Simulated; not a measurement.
# TaN/AlN/RuAl: conductance against the thickness of the layer, part 2 of 7

Aim: the conductance of TaN/AlN/RuAl junctions as the barrier thickens. The lower electrode is TaN rock salt(001), the upper one RuAl B2(001); the barrier is AlN zinc blende(001) (N and Al faces). In the first transport cell, after relaxation, the nearest pair of electrode and barrier is Ta–N at 2.21 Å, at a slant, at the lower face and Al–Al at 2.85 Å, at a slant, at the upper one. All share a net of side 3.118 Å, which strains the lower electrode by -0.2 %, the upper one by +3.9 % and the barrier by +0.2 %, against typed lattice constants near PBE's. The first steps treat the bulk electrodes alone.

PBE DFT, plane waves, PAW files (the session's first sound run).

So far: The structure; The strained electrode, 4 atoms, electrode TaN rock salt(001).

### Step 3. Layer spacing of the electrode, 2 atoms, electrode RuAl B2(001)

System of this step: AlRu (RuAl). It takes space group P4/mmm (No. 123, tetragonal). The conventional cell has a = 3.118 Å, b = 3.118 Å, c = 2.917 Å, α = 90.00°, β = 90.00°, γ = 90.00°. Ru has 8 Al at 2.64 Å and 2 Ru at 2.92 Å nearest. Al has 8 Ru at 2.64 Å and 2 Al at 2.92 Å nearest. Farther neighbours are not listed.

The electrode is held to the junction's net and relaxed along the normal; its spacing is used for the ideal lead layers.

Contents of input.yaml:

```yaml
crystal:
  lattice:
    - [3.118, 0.0, 0.0]
    - [0.0, 3.118, 0.0]
    - [0.0, 0.0, 2.9174]
  atoms:
    - { symbol: Ru, position: [0.0, 0.0, 0.0] }
    - { symbol: Al, position: [0.5, 0.5, 0.5] }
kpoints:
  mp_grid: { grid: [12, 12, 11] }
scf:
  occupations: { method: fermi_dirac, width: 0.1 }
  max_iter: 150
hamiltonian:
  xc: pbe
relax:
  f_tol: 0.01
  max_steps: 40
  cell: { fix: [a, b, angles] }
```

Launch:

```
$ dft run input.yaml --threads 4 --pin off --max-ram 12288MiB --backend cpu --events-out ev --progress --plain --runs-dir out
```

Numbers of over 12 decimals in the logs are rounded to 6 here.

Log:

```text
[...]
Crystal: 2 atoms, lattice volume = 28.363 Å³
Basis set: ecut = 420 eV, 553 PW (Γ), exchange–correlation on 48×48×40 points (8 copies of the dense FFT grid, shifted against one another)
Bands: 14, of which v1, the nominal top of the filled ones, is band 10 counted from 1 (9 counted from 0)
Symmetry: 16 space group operations
[...]
k-points: 168 of 1584
[...]
SCF iter   1: F=—  HF=-6417.422899 eV  |F-HF|=—  |Δ(HF+E_count)|=         —  Δρ=3.90e-3  dr2=4.80e-3  ethr=1.77e-3  ⟨swp⟩=5.0  Hψ=12546  notcnv=0
[...]
SCF iter   6: F=-6417.422034 eV  HF=-6417.422034 eV  |F-HF|=5.08e-10  |Δ(HF+E_count)|=   4.58e-8  Δρ=3.45e-6  dr2=9.67e-10  ethr=5.26e-10  ⟨swp⟩=4.0  Hψ=7049  notcnv=0
SCF 1 converged in 6 iterations: F = -6417.422034 eV  dr2 = 9.67e-10
[...]
relax step   1: F+E_penalty+E_count = -6417.42203395 eV  Δ(F+E_penalty+E_count) = +0.000e0 eV  max|allowed force component| = 6.163e-31 eV/Å  Δτ_max = 0.0000 Å  P = -7.750 GPa  Ω = 28.363 Å³  fix = [a, b, alpha, beta, gamma]  reactions: a -11.303, b -11.303 GPa  (6 SCF iters, dr2 threshold 1.00e-7 eV, accepted)
Crystal: 2 atoms, lattice volume = 28.279 Å³
Basis set: ecut = 420 eV, 537 PW (Γ), exchange–correlation on 48×48×40 points (8 copies of the dense FFT grid, shifted against one another)
[...]
SCF iter   6: F=-6417.422154 eV  HF=-6417.422154 eV  |F-HF|=1.82e-12  |Δ(HF+E_count)|=    0.00e0  Δρ=1.63e-7  dr2=3.98e-12  ethr=1.00e-12  ⟨swp⟩=1.0  Hψ=5382  notcnv=0
SCF 2 converged in 6 iterations: F = -6417.422154 eV  dr2 = 3.98e-12
relax step   2: F+E_penalty+E_count = -6417.42215408 eV  Δ(F+E_penalty+E_count) = -1.201e-4 eV  max|allowed force component| = 3.451e-31 eV/Å  Δτ_max = 0.0000 Å  P = -7.212 GPa  Ω = 28.279 Å³  energy of the carried Pulay correction = +3.324e-5 eV  fix = [a, b, alpha, beta, gamma]  reactions: a -10.976, b -10.976 GPa  (6 SCF iters, dr2 threshold 2.00e-7 eV, accepted)
Crystal: 2 atoms, lattice volume = 28.307 Å³
[...]
SCF iter   6: F=-6417.422170 eV  HF=-6417.422170 eV  |F-HF|=0.00e0  |Δ(HF+E_count)|=  3.64e-12  Δρ=2.68e-8  dr2=1.38e-13  ethr=1.00e-12  ⟨swp⟩=1.0  Hψ=5376  notcnv=0
SCF 3 converged in 6 iterations: F = -6417.422170 eV  dr2 = 1.38e-13
relax step   3: F+E_penalty+E_count = -6417.42216983 eV  Δ(F+E_penalty+E_count) = -1.575e-5 eV  max|allowed force component| = 3.944e-31 eV/Å  Δτ_max = 0.0000 Å  P = -7.390 GPa  Ω = 28.307 Å³  energy of the carried Pulay correction = +2.232e-5 eV  fix = [a, b, alpha, beta, gamma]  reactions: a -11.084, b -11.084 GPa  (6 SCF iters, dr2 threshold 2.00e-7 eV, accepted)
[...]
SCF iter   8: F=-6417.422146 eV  HF=-6417.422146 eV  |F-HF|=1.82e-12  |Δ(HF+E_count)|=    0.00e0  Δρ=2.02e-10  dr2=5.53e-18  ethr=1.00e-12  ⟨swp⟩=2.0  Hψ=6396  notcnv=0
SCF 4 converged in 8 iterations: F = -6417.422146 eV  dr2 = 5.53e-18
relax step   4: F+E_penalty+E_count = -6417.42214591 eV  Δ(F+E_penalty+E_count) = +2.393e-5 eV  max|allowed force component| = 8.628e-31 eV/Å  Δτ_max = 0.0000 Å  P = -7.390 GPa  Ω = 28.307 Å³  fix = [a, b, alpha, beta, gamma]  reactions: a -11.084, b -11.084 GPa  stress off target by 3.14e-3 GPa on what of the cell is left free  SCF on the basis re-selected at this cell (its energy is not comparable with the rows above)  (8 SCF iters)
[...]
SCF converged after 8 iterations
Free energy (F): -6417.422146 eV
[...]
Internal energy: -6417.369942 eV  (E = F + TS)
E sigma→0 (E₀):  -6417.396044 eV
Entropy (-TS):   -0.052203 eV (-26.102 meV/atom)
Fermi energy:    15.112121 eV
[...]
--- Stress (GPa, compression-positive) ---
      -11.083974       0.000000       0.000000
        0.000000     -11.083974       0.000000
        0.000000       0.000000      -0.003144
  P = ⅓ Tr σ = -7.3904 GPa (-73.904 kbar)
--- Relaxed structure (3 steps of the walk, 3 accepted, 1 SCFs on fresh bases) ---
[...]
cell:  # Å, volume = 28.3067 Å³
    - [3.118, 0.0, 0.0]
    - [0.0, 3.118, 0.0]
    - [0.0, 0.0, 2.911636]
  atoms:
    - { symbol: Ru, position: [0, 0, 0.0] }
    - { symbol: Al, position: [0.5, 0.5, 0.5] }
```

Run time: 3 s. Hardware: 4 threads of Arm Neoverse V2, shared host; peak memory 0.36 GiB.

The steps of the relaxation:

```csv
step,energy less that of the first step (eV),largest force component (eV/Å),pressure (GPa),volume (Å³)
1,0.0000,0.0000,-7.75,28.36
2,-0.0001,0.0000,-7.21,28.28
3,-0.0001,0.0000,-7.39,28.31
4*,-0.0001,0.0000,-7.39,28.31
```

Relaxation steps marked * repeat the geometry before them on a plane-wave basis chosen anew for their cell, so energy and pressure can jump there.

Forces are held to the 16 operations that the run works with; a distortion that breaks them can't arise in this run.

```csv
"conventional cell, symmetrised",before,after,change
a (Å),3.118,3.118,+0.0 %
b (Å),3.118,3.118,+0.0 %
c (Å),2.917,2.912,-0.2 %
volume (Å³/atom),14.18,14.15,-0.2 %
```

Final coordinates:

```xyz
2
Lattice="3.1180 0.0000 0.0000 0.0000 3.1180 0.0000 0.0000 0.0000 2.9116" Properties=species:S:1:pos:R:3 pbc="T T T"
Ru    0.0000    0.0000    0.0000
Al    1.5590    1.5590    1.4558
```

Numbers from this step:

* free energy: -6417.4221 eV
* Fermi energy: 15.11 eV
* pressure: -7.390 GPa

### Step 4. Relaxing the interfaces

System of this step: TaN/AlN/RuAl. The cell holds 20 atoms: 8 N, 4 Ta, 6 Al and 2 Ru. Cell: a = 3.118 Å, b = 3.118 Å, c = 37.722 Å, α = 90.0°, β = 90.0°, γ = 90.0°. Vacuum lies along c.

The starting distances are typed guesses, too rough for a quantity that is exponential in distance. A short slab in vacuum serves: only the barrier and the layers next to it are taken over, and later cells can add or drop layers in the barrier's middle. The dipole correction removes the field that unlike faces would set up across the vacuum.

Contents of input.yaml:

```yaml
crystal:
  lattice:
    - [3.118, 0.0, 0.0]
    - [0.0, 3.118, 0.0]
    - [0.0, 0.0, 37.7218956424]
  atoms:
    - { symbol: "N", position: [0.5, 0.5, 0.2120784193] }
    - { symbol: Ta, position: [0.0, 0.0, 0.2120784193] }
    - { symbol: "N", position: [0.0, 0.0, 0.2707623402] }
    - { symbol: Ta, position: [0.5, 0.5, 0.2707623402] }
    - { symbol: "N", position: [0.5, 0.5, 0.329446261] }
    - { symbol: Ta, position: [0.0, 0.0, 0.329446261] }
    - { symbol: "N", position: [0.0, 0.0, 0.3881301819] }
    - { symbol: Ta, position: [0.5, 0.5, 0.3881301819] }
    - { symbol: "N", position: [0.5, 0.0, 0.4385763159] }
    - { symbol: Al, position: [0.5, 0.5, 0.4676929431] }
    - { symbol: "N", position: [0.0, 0.5, 0.4968095702] }
    - { symbol: Al, position: [0.0, 0.0, 0.5259261973] }
    - { symbol: "N", position: [0.5, 0.0, 0.5550428244] }
    - { symbol: Al, position: [0.5, 0.5, 0.5841594515] }
    - { symbol: "N", position: [0.0, 0.5, 0.6132760787] }
    - { symbol: Al, position: [0.0, 0.0, 0.6423927058] }
    - { symbol: Al, position: [0.5, 0.5, 0.6719120344] }
    - { symbol: Ru, position: [0.0, 0.0, 0.7105818832] }
    - { symbol: Al, position: [0.5, 0.5, 0.7492517319] }
    - { symbol: Ru, position: [0.0, 0.0, 0.7879215807] }
kpoints:
  mp_grid: { grid: [8, 8, 1] }
scf:
  occupations: { method: fermi_dirac, width: 0.1 }
  max_iter: 150
hamiltonian:
  xc: pbe
efield:
  axis: 3
  dipole_correction: true
relax:
  f_tol: 0.04
  max_steps: 60
output:
  forces: true
```

Log:

```text
[...]
Crystal: 20 atoms, lattice volume = 366.729 Å³
Basis set: ecut = 420 eV, 7215 PW (Γ), exchange–correlation on 48×48×512 points (8 copies of the dense FFT grid, shifted against one another)
Bands: 91, of which v1, the nominal top of the filled ones, is band 71 counted from 1 (70 counted from 0)
Symmetry: 4 space group operations
[...]
k-points: 25 of 64
[...]
SCF iter   1: F=—  HF=-57794.972814 eV  |F-HF|=—  |Δ(HF+E_count)|=         —  Δρ=1.36e-2  dr2=4.04e1  ethr=1.77e-3  p=-0.005 e·Å  D=-2.41e-3 V/Å  ΔV_dip=0.09 eV  dr2_dipole=5.48e1  V_vac-E_F(+/−)=4.09/4.02 eV  ⟨swp⟩=8.9  Hψ=11457  notcnv=0  defer=12
efield: sawtooth ramp at fractional position 0.9500 (placed from the atoms, in the widest stretch of the axis that holds none; the zero of the levels goes with the place), width 0.1000; the density the first Hamiltonian is built on has a dipole p = -0.005 e·Å; the dipole correction subtracts the counter field D = -2.41e-3 V/Å, which shifts the + side's vacuum level by +0.09 eV against the − side's; the planar-averaged density in the ramp window peaks in size at 1.6e-4 e/Å³
[...]
SCF iter   2: F=—  HF=-57794.732709 eV  |F-HF|=—  |Δ(HF+E_count)|=   2.40e-1  Δρ=8.10e-3  dr2=4.98e0  ethr=1.77e-3  p=-0.054 e·Å  D=-2.65e-2 V/Å  ΔV_dip=1.00 eV  dr2_dipole=6.09e0  V_vac-E_F(+/−)=4.30/3.30 eV  ⟨swp⟩=2.7  Hψ=3063  notcnv=0  defer=48
[...]
SCF iter   7: F=-57794.679568 eV  HF=-57794.679582 eV  |F-HF|=1.49e-5  |Δ(HF+E_count)|=   1.37e-7  Δρ=2.80e-5  dr2=9.54e-6  ethr=2.82e-8  p=-0.038 e·Å  D=-1.88e-2 V/Å  ΔV_dip=0.71 eV  dr2_dipole=8.21e-6  V_vac-E_F(+/−)=4.26/3.55 eV  ⟨swp⟩=3.8  Hψ=8811  notcnv=0
WARN: efield: at this solve's end the planar-averaged density reaches 2.34e-5 e/Å³ inside the ramp window [0.9235, 0.0765] (bound 1e-5 e/Å³); the window's nearer edge stands 5.11 Å from this solve's nearest atom along the axis. Its work functions, free energy, forces, stress, dipole, levels and responses can be off, and this figure does not tell by how much. A short vacuum, a low `basis.ecutwfc` or `basis.ecutrho_ratio` and negative occupations (`scf.occupations.method`) can put density there. See the manual's quickstart, § The vacuum guard
SCF 1 converged in 7 iterations: F = -57794.679568 eV  dr2 = 9.54e-6
[...]
relax step   1: F+E_penalty+E_count = -57794.67956753 eV  Δ(F+E_penalty+E_count) = +0.000e0 eV  max|allowed force component| = 4.006e0 eV/Å  Δτ_max = 0.0000 Å  (7 SCF iters, dr2 threshold 4.00e-5 eV, accepted)
[...]
SCF iter   1: F=—  HF=-57796.693463 eV  |F-HF|=—  |Δ(HF+E_count)|=         —  Δρ=1.12e-2  dr2=1.95e0  ethr=1.38e-3  p=-0.038 e·Å  D=-1.88e-2 V/Å  ΔV_dip=0.71 eV  dr2_dipole=7.46e-1  V_vac-E_F(+/−)=4.25/3.54 eV  ⟨swp⟩=1.0  Hψ=9342  notcnv=0  defer=40
efield: sawtooth ramp at fractional position 0.9500 (handed on by an earlier solve), width 0.1000; the density the first Hamiltonian is built on has a dipole p = -0.038 e·Å; the dipole correction subtracts the counter field D = -1.88e-2 V/Å, which shifts the + side's vacuum level by +0.71 eV against the − side's; the planar-averaged density in the ramp window peaks in size at 2.4e-5 e/Å³
[...]
SCF iter   2: F=—  HF=-57796.607818 eV  |F-HF|=—  |Δ(HF+E_count)|=   8.56e-2  Δρ=5.85e-3  dr2=1.85e-1  ethr=1.37e-3  p=-0.057 e·Å  D=-2.82e-2 V/Å  ΔV_dip=1.06 eV  dr2_dipole=2.33e-3  V_vac-E_F(+/−)=4.18/3.11 eV  ⟨swp⟩=2.7  Hψ=3939  notcnv=0  defer=40
[...]
SCF iter   7: F=-57796.569522 eV  HF=-57796.569531 eV  |F-HF|=9.47e-6  |Δ(HF+E_count)|=   2.81e-6  Δρ=3.65e-5  dr2=1.64e-5  ethr=7.04e-8  p=-0.065 e·Å  D=-3.20e-2 V/Å  ΔV_dip=1.21 eV  dr2_dipole=2.84e-7  V_vac-E_F(+/−)=4.21/3.00 eV  ⟨swp⟩=3.2  Hψ=8748  notcnv=0
[...]
SCF 2 converged in 7 iterations: F = -57796.569522 eV  dr2 = 1.64e-5
relax step   2: F+E_penalty+E_count = -57796.56952151 eV  Δ(F+E_penalty+E_count) = -1.890e0 eV  max|allowed force component| = 2.635e0 eV/Å  Δτ_max = 0.1948 Å  (7 SCF iters, dr2 threshold 1.00e-4 eV, accepted)
[...]
SCF iter   7: F=-57797.303529 eV  HF=-57797.303535 eV  |F-HF|=6.73e-6  |Δ(HF+E_count)|=   7.07e-6  Δρ=3.31e-5  dr2=9.35e-6  ethr=7.04e-8  p=-0.069 e·Å  D=-3.42e-2 V/Å  ΔV_dip=1.29 eV  dr2_dipole=1.40e-6  V_vac-E_F(+/−)=4.20/2.91 eV  ⟨swp⟩=3.6  Hψ=8581  notcnv=0
SCF 3 converged in 7 iterations: F = -57797.303529 eV  dr2 = 9.35e-6
[...]
relax step   3: F+E_penalty+E_count = -57797.30352850 eV  Δ(F+E_penalty+E_count) = -7.340e-1 eV  max|allowed force component| = 1.144e0 eV/Å  Δτ_max = 0.1923 Å  (7 SCF iters, dr2 threshold 1.00e-4 eV, accepted)
[...]
relax step   4: F+E_penalty+E_count = -57797.50603577 eV  Δ(F+E_penalty+E_count) = -2.025e-1 eV  max|allowed force component| = 2.741e-1 eV/Å  Δτ_max = 0.1948 Å  (6 SCF iters, dr2 threshold 1.00e-4 eV, accepted)
[...]
relax step   5: F+E_penalty+E_count = -57797.54668949 eV  Δ(F+E_penalty+E_count) = -4.065e-2 eV  max|allowed force component| = 3.874e-1 eV/Å  Δτ_max = 0.2000 Å  (8 SCF iters, dr2 threshold 4.70e-6 eV, accepted)
[...]
relax step   6: F+E_penalty+E_count = -57797.55906486 eV  Δ(F+E_penalty+E_count) = -1.238e-2 eV  max|allowed force component| = 8.885e-2 eV/Å  Δτ_max = 0.0413 Å  (7 SCF iters, dr2 threshold 9.38e-6 eV, accepted)
SCF iter   1: F=—  HF=-57797.559612 eV  |F-HF|=—  |Δ(HF+E_count)|=         —  Δρ=4.98e-4  dr2=8.92e-3  ethr=1.23e-4  p=-0.066 e·Å  D=-3.27e-2 V/Å  ΔV_dip=1.23 eV  dr2_dipole=2.79e-3  V_vac-E_F(+/−)=4.20/2.96 eV  ⟨swp⟩=1.6  Hψ=2870  notcnv=0  defer=57
[...]
SCF iter   6: F=-57797.559599 eV  HF=-57797.559599 eV  |F-HF|=5.39e-8  |Δ(HF+E_count)|=   3.15e-7  Δρ=3.35e-6  dr2=8.26e-8  ethr=7.04e-11  p=-0.067 e·Å  D=-3.28e-2 V/Å  ΔV_dip=1.24 eV  dr2_dipole=2.05e-8  V_vac-E_F(+/−)=4.20/2.96 eV  ⟨swp⟩=5.2  Hψ=8246  notcnv=0
SCF 7 converged in 6 iterations: F = -57797.559599 eV  dr2 = 8.26e-8
relax step   7: F+E_penalty+E_count = -57797.55959933 eV  Δ(F+E_penalty+E_count) = -5.345e-4 eV  max|allowed force component| = 1.645e-2 eV/Å  Δτ_max = 0.0051 Å  (6 SCF iters, accepted)
SCF converged after 6 iterations
Free energy (F): -57797.559599 eV
[...]
Internal energy: -57797.257223 eV  (E = F + TS)
E sigma→0 (E₀):  -57797.408411 eV
Entropy (-TS):   -0.302376 eV (-15.119 meV/atom)
Fermi energy:    8.142845 eV
Dipole field:    D = -0.032982 V/Å  (p = -0.066844 e·Å, saw-weighted, corrected)
Work function:   Φ+ = 4.2026 eV   Φ− = 2.9584 eV
Levels:          The Fermi level and band energies are counted from a zero that moves with the ramp; work functions are not
[...]
--- Forces (eV/Å), atoms counted from 1 ---
  atom   1  N      0.00000000     0.00000000    -0.00208979
  atom   2  Ta     0.00000000     0.00000000    -0.01161094
  atom   3  N      0.00000000     0.00000000     0.01450467
  atom   4  Ta     0.00000000     0.00000000    -0.00304968
  atom   5  N      0.00000000     0.00000000     0.00515060
  atom   6  Ta     0.00000000     0.00000000    -0.00252181
  atom   7  N      0.00000000     0.00000000    -0.00005467
  atom   8  Ta     0.00000000     0.00000000     0.00023491
  atom   9  N      0.00000000     0.00000000    -0.01100463
  atom  10  Al     0.00000000     0.00000000     0.01485695
  atom  11  N      0.00000000     0.00000000    -0.00226474
  atom  12  Al     0.00000000     0.00000000    -0.00580761
  atom  13  N      0.00000000     0.00000000     0.01273601
  atom  14  Al     0.00000000     0.00000000    -0.01645309
  atom  15  N      0.00000000     0.00000000     0.00638316
  atom  16  Al     0.00000000     0.00000000     0.00136379
  atom  17  Al     0.00000000     0.00000000     0.00207284
  atom  18  Ru     0.00000000     0.00000000    -0.00191967
  atom  19  Al     0.00000000     0.00000000    -0.00061652
  atom  20  Ru     0.00000000     0.00000000     0.00004590
  max |Σ_I F_I| component: 4.43e-5 eV/Å
--- Relaxed structure (7 steps of the walk, 7 accepted, 0 SCFs on fresh bases) ---
  F+E_penalty+E_count = -57797.55959933 eV   max|allowed force component| = 1.645e-2 eV/Å
  atoms:
    - { symbol: N, position: [0.5, 0.5, 0.202857] }
    - { symbol: Ta, position: [0.0, 0.0, 0.211096] }
    - { symbol: N, position: [0.0, 0.0, 0.264271] }
    - { symbol: Ta, position: [0.5, 0.5, 0.266464] }
    - { symbol: N, position: [0.5, 0.5, 0.328134] }
    - { symbol: Ta, position: [0.0, 0.0, 0.323377] }
    - { symbol: N, position: [0.0, 0.0, 0.378059] }
    - { symbol: Ta, position: [0.5, 0.5, 0.393543] }
    - { symbol: N, position: [0.5, 0.0, 0.435114] }
    - { symbol: Al, position: [0.5, 0.5, 0.465831] }
    - { symbol: N, position: [0.0, 0.5, 0.495140] }
    - { symbol: Al, position: [0.0, 0.0, 0.524049] }
    - { symbol: N, position: [0.5, 0.0, 0.553389] }
    - { symbol: Al, position: [0.5, 0.5, 0.582374] }
    - { symbol: N, position: [0.0, 0.5, 0.611454] }
    - { symbol: Al, position: [0.0, 0.0, 0.641736] }
    - { symbol: Al, position: [0.5, 0.5, 0.689429] }
    - { symbol: Ru, position: [0.0, 0.0, 0.719804] }
    - { symbol: Al, position: [0.5, 0.5, 0.762482] }
    - { symbol: Ru, position: [0.0, 0.0, 0.795773] }
```

Run time: 1.8 min. Hardware: 4 threads; peak memory 1.3 GiB.

The steps of the relaxation:

```csv
step,energy less that of the first step (eV),largest force component (eV/Å)
1,0.0000,4.0056
2,-1.8900,2.6353
3,-2.6240,1.1441
4,-2.8265,0.2741
5,-2.8671,0.3874
6,-2.8795,0.0889
7,-2.8800,0.0165
```

Forces are held to the 4 operations that the run works with; a distortion that breaks them can't arise in this run.

The atoms that moved most (Å):

```csv
atom,dx,dy,dz,length
Al17,0.000,0.000,0.661,0.661
Al19,0.000,0.000,0.499,0.499
N7,0.000,0.000,-0.380,0.380
Ru18,0.000,0.000,0.348,0.348
N1,0.000,0.000,-0.348,0.348
Ru20,0.000,0.000,0.296,0.296
N3,0.000,0.000,-0.245,0.245
Ta6,0.000,0.000,-0.229,0.229
```

This step gave:

```yaml
free_energy: -57797.5596 eV
fermi_energy: 8.143 eV
```

The largest force component on a free atom ends at 0.016 eV/Å. At one or more of this run's solves the program warned of density in the dipole ramp over its bound, where dipole, forces and levels can be off.

[end of part 2 of 7]

[Logs are printed without paths, hosts, clocks, repeated set-up lines and the standing remarks that a program may print on its own settings, such as how far it seeks lower states.]

[Hosts, paths, dates, database ids (printed as entryN), source tags and the programs' standing remarks are cut or masked in the printed files.]
